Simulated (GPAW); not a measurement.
## Settings that the conductance of CO in line between two K chains needs

Aim: the cheapest settings that leave the conductance of CO in line between two K chains unchanged.

Calculated with GPAW 26.7.0; GPAW LCAO, PAW setups; Landauer transmission from Green's functions with principal layers (ASE), zero bias.

## 1. Set-up

The cell holds 12 atoms: 10 K, 1 C and 1 O. Cell: a = 9.000 Å, b = 9.000 Å, c = 43.019 Å, α = 90.0°, β = 90.0°, γ = 90.0°. Regions: left lead, 5 atoms (5 K); channel, 2 atoms (1 C and 1 O); right lead, 5 atoms (5 K). Vacuum lies along a and b. The structure is stacked along c, and the current runs across the ab planes.

## 2. Base settings

All settings start at ordinary values; they are then varied in turn, with meshes following the cell where its length changes.

File run.py:

```python
import json
import numpy as np
from ase import Atoms
from ase.transport.calculators import TransportCalculator
from gpaw import GPAW, FermiDirac
from gpaw.lcao.tools import get_lcao_hamiltonian
from scipy.linalg import eigh

# The junction with lead layers at both ends, along the third cell vector
device = Atoms(
    ['K', 'K', 'K', 'K', 'K', 'C', 'O', 'K', 'K', 'K', 'K', 'K'],
    positions=[
        [4.50000, 4.50000, 2.05000],
        [4.50000, 4.50000, 6.15000],
        [4.50000, 4.50000, 10.25000],
        [4.50000, 4.50000, 14.35000],
        [4.50000, 4.50000, 18.45000],
        [4.50000, 4.50000, 20.98430],
        [4.50000, 4.50000, 22.14430],
        [4.50000, 4.50000, 24.56850],
        [4.50000, 4.50000, 28.66850],
        [4.50000, 4.50000, 32.76850],
        [4.50000, 4.50000, 36.86850],
        [4.50000, 4.50000, 40.96850]],
    cell=[[9.0, 0.0, 0.0], [0.0, 9.0, 0.0], [0.0, 0.0, 43.0185]],
    pbc=True)

# One principal layer of the lead: the first 3 atoms of the device
lead = Atoms(
    ['K', 'K', 'K'],
    positions=[
        [4.50000, 4.50000, 2.05000],
        [4.50000, 4.50000, 6.15000],
        [4.50000, 4.50000, 10.25000]],
    cell=[[9.0, 0.0, 0.0], [0.0, 9.0, 0.0], [0.0, 0.0, 12.3]],
    pbc=True)

settings = dict(mode='lcao', basis='dzp', xc='LDA', h=0.18,
                occupations=FermiDirac(0.1), maxiter=250,
                mixer=dict(beta=0.1, nmaxold=8, weight=100.0),
                convergence=dict(density=0.0001))
energies = np.arange(-3, 3 + 1e-9, 0.075)
eta = 0.0001
n1, n2 = 1, 1
# k and -k transmit alike, so half of the mesh across the current serves
mesh = [(i, j) for i in range(n1) for j in range(n2) if (i, j) <= (-i % n1, -j % n2)]
weights = np.array([1 if (i, j) == (-i % n1, -j % n2) else 2 for i, j in mesh]) / (n1 * n2)

# [... helper functions left out ...]
fermi_lead = ground_state(lead, (1, 1, 9), 'lead.txt')
fermi_device = ground_state(device, (1, 1, 2), 'device.txt')
# [... loop over the mesh left out, but for ...]
        # Shift the lead onto the potential of the device's first layer
        shift = ((H[:, 0, 0] - H0[:, 0, 0]) / S0[0, 0]).real.mean()
# [...]
kT = 8.617333e-5 * 200
bias = [0.1, 0.2, 0.5, 1.0, 1.5, 2.0]
# [... integrals and printing left out ...]
```

Command:

```console
$ OMP_NUM_THREADS=1 OPENBLAS_NUM_THREADS=2 python run.py
```

What it wrote:

```text
basis functions: device 216, principal layer 57
Fermi level: lead -1.8736 eV, device -1.7674 eV; lead shifted by -0.0069 eV
largest coupling past the next layer 3.39e-07 eV, largest misfit of the first layer 0.043 eV
  E-E_F (eV)   T (one spin)  channels
    -3.000    6.4042e-13    0.0000
    -2.925    6.6497e-13    0.0000
    -2.850    6.9019e-13    0.0000
    -2.775    7.1610e-13    0.0000
    -2.700    7.4273e-13    0.0000
    -2.625    7.7010e-13    0.0000
    -2.550    7.9825e-13    0.0000
    -2.475    8.2722e-13    0.0000
    -2.400    8.5704e-13    0.0000
    -2.325    8.8778e-13    0.0000
    -2.250    9.1949e-13    0.0000
    -2.175    9.5223e-13    0.0000
    -2.100    9.8611e-13    0.0000
    -2.025    1.0212e-12    0.0000
    -1.950    1.0577e-12    0.0000
    -1.875    1.0957e-12    0.0000
[...]
2.475    1.3162e+00    3.0000
     2.550    1.4158e+00    3.0000
     2.625    1.5134e+00    3.0000
     2.700    1.6088e+00    3.0000
     2.775    1.7012e+00    3.0000
     2.850    1.7890e+00    3.0000
     2.925    1.8690e+00    3.0000
     3.000    1.9250e+00    3.0000
conductance at 200 K: 0.00040602 G0 a cell; thermopower 44.73 uV/K
current from the zero-bias T(E) at 0.1 V: 0.0031698 uA
current from the zero-bias T(E) at 0.2 V: 0.0065166 uA
current from the zero-bias T(E) at 0.5 V: 0.019067 uA
current from the zero-bias T(E) at 1.0 V: 0.079589 uA
current from the zero-bias T(E) at 1.5 V: 0.22245 uA
current from the zero-bias T(E) at 2.0 V: 0.48343 uA
```

Wall time 2.5 min (2 threads of Intel Xeon 6975P-C (Granite Rapids), shared host); peak memory 2.2 GiB.

Numbers from this step:

```yaml
conductance: 4.06e-4 G₀
largest_coupling_past_the_next_principal_layer: 3.39e-7 eV
largest_misfit_of_the_first_principal_layer: 0.04262 eV
shift_that_aligns_the_lead: -0.006944 eV
basis_functions_of_the_junction: 216
basis_functions_of_a_principal_layer: 57
transmission_at_the_fermi_level_one_spin: 4.13e-4
open_channels_of_the_lead_at_the_fermi_level_one_spin: 1
```

One spin. Transmission, zone mean against energy, zero at the Fermi level:

| energy (eV) | transmission, zone mean |
| --- | --- |
| -3.00 | 0 |
| -2.85 | 0 |
| -2.70 | 0 |
| -2.55 | 0 |
| -2.33 | 0 |
| -2.17 | 0 |
| -2.02 | 1.0e-12 |
| -1.88 | 1.1e-12 |
| -1.73 | 1.2e-12 |
| -1.57 | 1.3e-12 |
| -1.35 | 1.4e-12 |
| -1.20 | 1.6e-12 |
| -1.05 | 1.8e-12 |
| -0.90 | 2.1e-12 |
| -0.75 | 3.0e-12 |
| -0.60 | 0.0106 |
| -0.38 | 0.00183 |
| -0.23 | 0.00119 |
| -0.07 | 7.2e-4 |
| 0.00 | 4.1e-4 |
| 0.07 | 1.6e-4 |
| 0.23 | 1.3e-5 |
| 0.38 | 4.6e-4 |
| 0.60 | 0.00301 |
| 0.75 | 0.00711 |
| 0.90 | 0.0144 |
| 1.05 | 0.0262 |
| 1.20 | 0.0438 |
| 1.35 | 0.0674 |
| 1.57 | 0.0419 |
| 1.73 | 0.426 |
| 1.88 | 0.475 |
| 2.02 | 0.754 |
| 2.17 | 0.940 |
| 2.33 | 1.12 |
| 2.55 | 1.42 |
| 2.70 | 1.61 |
| 2.85 | 1.79 |
| 3.00 | 1.93 |

Crossings of the lead's bands, unfolded to its shortest repeat. Open channels, zone mean against energy, zero at the Fermi level:

energy (eV), open channels, zone mean and a bar:
```
  -0.7500       0.00 
  -0.5250       1.00 ##########
  -0.2250       1.00 ##########
   0.0000       1.00 ##########
   0.2250       1.00 ##########
   0.5250       1.00 ##########
   0.7500       1.00 ##########
   0.9750       1.00 ##########
   1.2750       1.00 ##########
   1.5000       1.00 ##########
   1.7250       2.00 ####################
   2.0250       3.00 ##############################
   2.2500       3.00 ##############################
   2.4750       3.00 ##############################
   2.7750       3.00 ##############################
   3.0000       3.00 ##############################
```

Not self-consistent under bias; the bias window is split evenly. Current through one cell, from the zero-bias transmission against bias:

| bias (V) | current through one cell, from the zero-bias transmission (nA) |
| --- | --- |
| 0.100 | 3.17 |
| 0.200 | 6.52 |
| 0.500 | 19.1 |
| 1.000 | 79.6 |
| 1.500 | 222 |
| 2.000 | 483 |

Couplings past the next layer reach 3.4e-7 eV, small enough to drop; the matrix elements of the cell's first layer differ from the bulk lead's by up to 0.043 eV. That layer keeps its own values in the calculation, and only beyond it is the lead taken as perfect. The Fermi levels of lead and junction count from different zeros of potential, one for each periodic cell; with both set to zero, the small remaining shift is what aligns them. By hand: G = 4.06e-4 × 77.48 μS = 0.0315 μS, a resistance of 31787 kΩ; at 0.1 V a linear junction would pass 0.00315 μA, and the integral over the bias window gives 0.00317 μA.

## 3. Grid spacing: h = 0.3

The real-space grid carries density and potential; a coarse one breaks translation symmetry along the lead and scatters electrons that should pass.

run.py, as its differences from that of step 2:

```diff
@@ -37,3 +37,3 @@
 
-settings = dict(mode='lcao', basis='dzp', xc='LDA', h=0.18,
+settings = dict(mode='lcao', basis='dzp', xc='LDA', h=0.3,
                 occupations=FermiDirac(0.1), maxiter=250,
```

What it wrote:

```text
basis functions: device 216, principal layer 57
Fermi level: lead -1.8745 eV, device -1.7684 eV; lead shifted by -0.0076 eV
largest coupling past the next layer 3.39e-07 eV, largest misfit of the first layer 0.044 eV
  E-E_F (eV)   T (one spin)  channels
    -3.000    6.2194e-13    0.0000
    -2.925    6.4566e-13    0.0000
    -2.850    6.7003e-13    0.0000
    -2.775    6.9506e-13    0.0000
    -2.700    7.2077e-13    0.0000
    -2.625    7.4721e-13    0.0000
    -2.550    7.7438e-13    0.0000
    -2.475    8.0234e-13    0.0000
    -2.400    8.3112e-13    0.0000
    -2.325    8.6077e-13    0.0000
    -2.250    8.9135e-13    0.0000
    -2.175    9.2293e-13    0.0000
    -2.100    9.5559e-13    0.0000
    -2.025    9.8942e-13    0.0000
    -1.950    1.0246e-12    0.0000
    -1.875    1.0612e-12    0.0000
[...]
2.475    1.3259e+00    3.0000
     2.550    1.4244e+00    3.0000
     2.625    1.5203e+00    3.0000
     2.700    1.6173e+00    3.0000
     2.775    1.7068e+00    3.0000
     2.850    1.7945e+00    3.0000
     2.925    1.8750e+00    3.0000
     3.000    1.9322e+00    3.0000
conductance at 200 K: 0.00030287 G0 a cell; thermopower 51.7 uV/K
current from the zero-bias T(E) at 0.1 V: 0.0023754 uA
current from the zero-bias T(E) at 0.2 V: 0.0049527 uA
current from the zero-bias T(E) at 0.5 V: 0.015583 uA
current from the zero-bias T(E) at 1.0 V: 0.074146 uA
current from the zero-bias T(E) at 1.5 V: 0.22115 uA
current from the zero-bias T(E) at 2.0 V: 0.4931 uA
```

Elapsed: 37 s, on 2 threads; peak memory 0.52 GiB.

Numbers from this step:

| Quantity | Value |
| --- | --- |
| conductance | 3.03e-4 G₀ |
| largest misfit of the first principal layer | 0.04438 eV |
| shift that aligns the lead | -0.007595 eV |
| transmission at the Fermi level (one spin) | 3.08e-4 |

One spin. Table of transmission, zone mean by energy, zero at the Fermi level:

| energy (eV) | transmission, zone mean |
| --- | --- |
| -3.00 | 0 |
| -2.85 | 0 |
| -2.70 | 0 |
| -2.55 | 0 |
| -2.33 | 0 |
| -2.17 | 0 |
| -2.02 | 0 |
| -1.88 | 1.1e-12 |
| -1.73 | 1.1e-12 |
| -1.57 | 1.2e-12 |
| -1.35 | 1.4e-12 |
| -1.20 | 1.5e-12 |
| -1.05 | 1.7e-12 |
| -0.90 | 2.0e-12 |
| -0.75 | 2.9e-12 |
| -0.60 | 0.0106 |
| -0.38 | 0.00164 |
| -0.23 | 0.00103 |
| -0.07 | 5.8e-4 |
| 0.00 | 3.1e-4 |
| 0.07 | 1.0e-4 |
| 0.23 | 3.8e-5 |
| 0.38 | 5.7e-4 |
| 0.60 | 0.00328 |
| 0.75 | 0.00752 |
| 0.90 | 0.0150 |
| 1.05 | 0.0270 |
| 1.20 | 0.0448 |
| 1.35 | 0.0690 |
| 1.57 | 0.0478 |
| 1.73 | 0.448 |
| 1.88 | 0.486 |
| 2.02 | 0.772 |
| 2.17 | 0.952 |
| 2.33 | 1.13 |
| 2.55 | 1.42 |
| 2.70 | 1.62 |
| 2.85 | 1.79 |
| 3.00 | 1.93 |

Crossings of the lead's bands, unfolded to its shortest repeat. Open channels, zone mean against energy, zero at the Fermi level:

energy (eV), open channels, zone mean and a bar:
```
    -3.00       0.00 
    -2.77       0.00 
    -2.55       0.00 
    -2.40       0.00 
    -2.17       0.00 
    -1.95       0.00 
    -1.73       0.00 
    -1.57       0.00 
    -1.35       0.00 
    -1.12       0.00 
    -0.90       0.00 
    -0.75       0.00 
    -0.53       1.00 ##########
    -0.30       1.00 ##########
    -0.07       1.00 ##########
     0.00       1.00 ##########
     0.07       1.00 ##########
     0.30       1.00 ##########
     0.53       1.00 ##########
     0.75       1.00 ##########
     0.90       1.00 ##########
     1.12       1.00 ##########
     1.35       1.00 ##########
     1.57       1.00 ##########
     1.73       2.00 ####################
     1.95       2.00 ####################
     2.17       3.00 ##############################
     2.40       3.00 ##############################
     2.55       3.00 ##############################
     2.77       3.00 ##############################
     3.00       3.00 ##############################
```

Not self-consistent under bias; the bias window is split evenly. The current through one cell, from the zero-bias transmission by bias:

| bias (V) | current through one cell, from the zero-bias transmission (nA) |
| --- | --- |
| 0.100 | 2.38 |
| 0.200 | 4.95 |
| 0.500 | 15.6 |
| 1.000 | 74.1 |
| 1.500 | 221 |
| 2.000 | 493 |

The conductance, 3.0e-4 G₀, lies 25 % below that of the base run.

## 4. Grid spacing: h = 0.26

run.py, as its differences from that of step 3:

```diff
@@ -37,3 +37,3 @@
 
-settings = dict(mode='lcao', basis='dzp', xc='LDA', h=0.3,
+settings = dict(mode='lcao', basis='dzp', xc='LDA', h=0.26,
                 occupations=FermiDirac(0.1), maxiter=250,
```

What it wrote:

```text
basis functions: device 216, principal layer 57
Fermi level: lead -1.8740 eV, device -1.7671 eV; lead shifted by -0.0079 eV
largest coupling past the next layer 3.39e-07 eV, largest misfit of the first layer 0.041 eV
  E-E_F (eV)   T (one spin)  channels
    -3.000    6.3748e-13    0.0000
    -2.925    6.6189e-13    0.0000
    -2.850    6.8696e-13    0.0000
    -2.775    7.1271e-13    0.0000
    -2.700    7.3918e-13    0.0000
    -2.625    7.6639e-13    0.0000
    -2.550    7.9436e-13    0.0000
    -2.475    8.2315e-13    0.0000
    -2.400    8.5279e-13    0.0000
    -2.325    8.8333e-13    0.0000
    -2.250    9.1483e-13    0.0000
    -2.175    9.4737e-13    0.0000
    -2.100    9.8103e-13    0.0000
    -2.025    1.0159e-12    0.0000
    -1.950    1.0521e-12    0.0000
    -1.875    1.0899e-12    0.0000
[...]
2.475    1.3210e+00    3.0000
     2.550    1.4200e+00    3.0000
     2.625    1.5168e+00    3.0000
     2.700    1.6113e+00    3.0000
     2.775    1.7030e+00    3.0000
     2.850    1.7901e+00    3.0000
     2.925    1.8693e+00    3.0000
     3.000    1.9248e+00    3.0000
conductance at 200 K: 0.00043019 G0 a cell; thermopower 43.89 uV/K
current from the zero-bias T(E) at 0.1 V: 0.0033569 uA
current from the zero-bias T(E) at 0.2 V: 0.0068903 uA
current from the zero-bias T(E) at 0.5 V: 0.019974 uA
current from the zero-bias T(E) at 1.0 V: 0.081532 uA
current from the zero-bias T(E) at 1.5 V: 0.22473 uA
current from the zero-bias T(E) at 2.0 V: 0.48914 uA
```

Elapsed: 70 s, on 2 threads; peak memory 0.83 GiB.

Numbers from this step:

```yaml
conductance: 4.30e-4 G₀
largest_misfit_of_the_first_principal_layer: 0.04111 eV
shift_that_aligns_the_lead: -0.007910 eV
transmission_at_the_fermi_level_one_spin: 4.37e-4
```

One spin. The transmission, zone mean by energy, zero at the Fermi level:

| energy (eV) | transmission, zone mean |
| --- | --- |
| -3.00 | 0 |
| -2.85 | 0 |
| -2.70 | 0 |
| -2.55 | 0 |
| -2.33 | 0 |
| -2.17 | 0 |
| -2.02 | 1.0e-12 |
| -1.88 | 1.1e-12 |
| -1.73 | 1.2e-12 |
| -1.57 | 1.3e-12 |
| -1.35 | 1.4e-12 |
| -1.20 | 1.6e-12 |
| -1.05 | 1.7e-12 |
| -0.90 | 2.0e-12 |
| -0.75 | 3.0e-12 |
| -0.60 | 0.0105 |
| -0.38 | 0.00189 |
| -0.23 | 0.00124 |
| -0.07 | 7.5e-4 |
| 0.00 | 4.4e-4 |
| 0.07 | 1.8e-4 |
| 0.23 | 1.1e-5 |
| 0.38 | 4.5e-4 |
| 0.60 | 0.00303 |
| 0.75 | 0.00718 |
| 0.90 | 0.0146 |
| 1.05 | 0.0266 |
| 1.20 | 0.0447 |
| 1.35 | 0.0690 |
| 1.57 | 0.0438 |
| 1.73 | 0.434 |
| 1.88 | 0.478 |
| 2.02 | 0.760 |
| 2.17 | 0.946 |
| 2.33 | 1.12 |
| 2.55 | 1.42 |
| 2.70 | 1.61 |
| 2.85 | 1.79 |
| 3.00 | 1.92 |

Crossings of the lead's bands, unfolded to its shortest repeat. Open channels, zone mean against energy, zero at the Fermi level:

| energy (eV) | open channels, zone mean |
| --- | --- |
| -3.00 | 0 |
| -2.85 | 0 |
| -2.70 | 0 |
| -2.55 | 0 |
| -2.33 | 0 |
| -2.17 | 0 |
| -2.02 | 0 |
| -1.88 | 0 |
| -1.73 | 0 |
| -1.57 | 0 |
| -1.35 | 0 |
| -1.20 | 0 |
| -1.05 | 0 |
| -0.90 | 0 |
| -0.75 | 0 |
| -0.60 | 1 |
| -0.38 | 1 |
| -0.23 | 1 |
| -0.07 | 1 |
| 0.00 | 1 |
| 0.07 | 1 |
| 0.23 | 1 |
| 0.38 | 1 |
| 0.60 | 1 |
| 0.75 | 1 |
| 0.90 | 1 |
| 1.05 | 1 |
| 1.20 | 1 |
| 1.35 | 1 |
| 1.57 | 1 |
| 1.73 | 2 |
| 1.88 | 2 |
| 2.02 | 3 |
| 2.17 | 3 |
| 2.33 | 3 |
| 2.55 | 3 |
| 2.70 | 3 |
| 2.85 | 3 |
| 3.00 | 3 |

Not self-consistent under bias; the bias window is split evenly. Table of current through one cell, from the zero-bias transmission by bias:

| bias (V) | current through one cell, from the zero-bias transmission (nA) |
| --- | --- |
| 0.100 | 3.36 |
| 0.200 | 6.89 |
| 0.500 | 20.0 |
| 1.000 | 81.5 |
| 1.500 | 225 |
| 2.000 | 489 |

The conductance, 4.3e-4 G₀, lies 6.0 % above that of the base run.

## 5. Grid spacing: h = 0.22

run.py, as its differences from that of step 4:

```diff
@@ -37,3 +37,3 @@
 
-settings = dict(mode='lcao', basis='dzp', xc='LDA', h=0.26,
+settings = dict(mode='lcao', basis='dzp', xc='LDA', h=0.22,
                 occupations=FermiDirac(0.1), maxiter=250,
```

What it wrote:

```text
basis functions: device 216, principal layer 57
Fermi level: lead -1.8737 eV, device -1.7675 eV; lead shifted by -0.0060 eV
largest coupling past the next layer 3.39e-07 eV, largest misfit of the first layer 0.043 eV
  E-E_F (eV)   T (one spin)  channels
    -3.000    6.4589e-13    0.0000
    -2.925    6.7068e-13    0.0000
    -2.850    6.9614e-13    0.0000
[...]
2.925    1.8717e+00    3.0000
     3.000    1.9272e+00    3.0000
conductance at 200 K: 0.00040178 G0 a cell; thermopower 45.34 uV/K
current from the zero-bias T(E) at 0.1 V: 0.003138 uA
current from the zero-bias T(E) at 0.2 V: 0.0064587 uA
current from the zero-bias T(E) at 0.5 V: 0.01902 uA
current from the zero-bias T(E) at 1.0 V: 0.080185 uA
current from the zero-bias T(E) at 1.5 V: 0.22567 uA
current from the zero-bias T(E) at 2.0 V: 0.49173 uA
```

It took 93 s on 2 threads; peak memory 1.1 GiB.

The conductance, 4.0e-4 G₀, lies 1.0 % below that of the base run.

## 6. Grid spacing: h = 0.16

run.py, as its differences from that of step 5:

```diff
@@ -37,3 +37,3 @@
 
-settings = dict(mode='lcao', basis='dzp', xc='LDA', h=0.22,
+settings = dict(mode='lcao', basis='dzp', xc='LDA', h=0.16,
                 occupations=FermiDirac(0.1), maxiter=250,
```

What it wrote:

```text
basis functions: device 216, principal layer 57
Fermi level: lead -1.8736 eV, device -1.7660 eV; lead shifted by -0.0115 eV
largest coupling past the next layer 3.39e-07 eV, largest misfit of the first layer 0.037 eV
  E-E_F (eV)   T (one spin)  channels
    -3.000    6.5469e-13    0.0000
    -2.925    6.7984e-13    0.0000
    -2.850    7.0567e-13    0.0000
[...]
2.925    1.8665e+00    3.0000
     3.000    1.9215e+00    3.0000
conductance at 200 K: 0.00041686 G0 a cell; thermopower 43.92 uV/K
current from the zero-bias T(E) at 0.1 V: 0.0032526 uA
current from the zero-bias T(E) at 0.2 V: 0.0066753 uA
current from the zero-bias T(E) at 0.5 V: 0.019359 uA
current from the zero-bias T(E) at 1.0 V: 0.079308 uA
current from the zero-bias T(E) at 1.5 V: 0.21708 uA
current from the zero-bias T(E) at 2.0 V: 0.47448 uA
```

It took 3.4 min on 2 threads; peak memory 2.8 GiB.

The conductance, 4.2e-4 G₀, lies 2.7 % above that of the base run.

## 7. Grid spacing: h = 0.14

run.py, as its differences from that of step 6:

```diff
@@ -37,3 +37,3 @@
 
-settings = dict(mode='lcao', basis='dzp', xc='LDA', h=0.16,
+settings = dict(mode='lcao', basis='dzp', xc='LDA', h=0.14,
                 occupations=FermiDirac(0.1), maxiter=250,
```

What it wrote:

```text
basis functions: device 216, principal layer 57
Fermi level: lead -1.8736 eV, device -1.7674 eV; lead shifted by -0.0072 eV
largest coupling past the next layer 3.39e-07 eV, largest misfit of the first layer 0.042 eV
  E-E_F (eV)   T (one spin)  channels
    -3.000    6.3870e-13    0.0000
    -2.925    6.6318e-13    0.0000
    -2.850    6.8832e-13    0.0000
[...]
2.925    1.8680e+00    3.0000
     3.000    1.9241e+00    3.0000
conductance at 200 K: 0.00040815 G0 a cell; thermopower 44.46 uV/K
current from the zero-bias T(E) at 0.1 V: 0.003186 uA
current from the zero-bias T(E) at 0.2 V: 0.0065466 uA
current from the zero-bias T(E) at 0.5 V: 0.0191 uA
current from the zero-bias T(E) at 1.0 V: 0.079545 uA
current from the zero-bias T(E) at 1.5 V: 0.22144 uA
current from the zero-bias T(E) at 2.0 V: 0.48024 uA
```

Wall time 4.8 min (2 threads); peak memory 4.1 GiB.

One spin. The transmission, zone mean by energy, zero at the Fermi level:

| energy (eV) | transmission, zone mean |
| --- | --- |
| -3.00 | 0 |
| -2.85 | 0 |
| -2.70 | 0 |
| -2.55 | 0 |
| -2.33 | 0 |
| -2.17 | 0 |
| -2.02 | 1.0e-12 |
| -1.88 | 1.1e-12 |
| -1.73 | 1.2e-12 |
| -1.57 | 1.3e-12 |
| -1.35 | 1.4e-12 |
| -1.20 | 1.6e-12 |
| -1.05 | 1.8e-12 |
| -0.90 | 2.0e-12 |
| -0.75 | 3.0e-12 |
| -0.60 | 0.0105 |
| -0.38 | 0.00184 |
| -0.23 | 0.00119 |
| -0.07 | 7.2e-4 |
| 0.00 | 4.1e-4 |
| 0.07 | 1.7e-4 |
| 0.23 | 1.2e-5 |
| 0.38 | 4.5e-4 |
| 0.60 | 0.00298 |
| 0.75 | 0.00704 |
| 0.90 | 0.0143 |
| 1.05 | 0.0260 |
| 1.20 | 0.0435 |
| 1.35 | 0.0669 |
| 1.57 | 0.0407 |
| 1.73 | 0.426 |
| 1.88 | 0.473 |
| 2.02 | 0.753 |
| 2.17 | 0.938 |
| 2.33 | 1.12 |
| 2.55 | 1.41 |
| 2.70 | 1.61 |
| 2.85 | 1.79 |
| 3.00 | 1.92 |

The conductance, 4.1e-4 G₀, lies 0.5 % above that of the base run.

## 8. Convergence in the grid spacing

The runs and the base run on one axis.

This step: convergence of the conductance (GPAW 26.7.0).

Table of conductance by grid spacing:

| grid spacing (Å) | conductance (G₀) |
| --- | --- |
| 0.1400 | 4.1e-4 |
| 0.1600 | 4.2e-4 |
| 0.1800 | 4.1e-4 |
| 0.2200 | 4.0e-4 |
| 0.2600 | 4.3e-4 |
| 0.3000 | 3.0e-4 |

(Part 1 of 4 ends here.)

[Logs are printed without paths, hosts, clocks, repeated set-up lines and the standing remarks that a program may print on its own settings, such as how far it seeks lower states.]

[Hosts, paths, dates, database ids (printed as entryN), source tags and the programs' standing remarks are cut or masked in the printed files.]
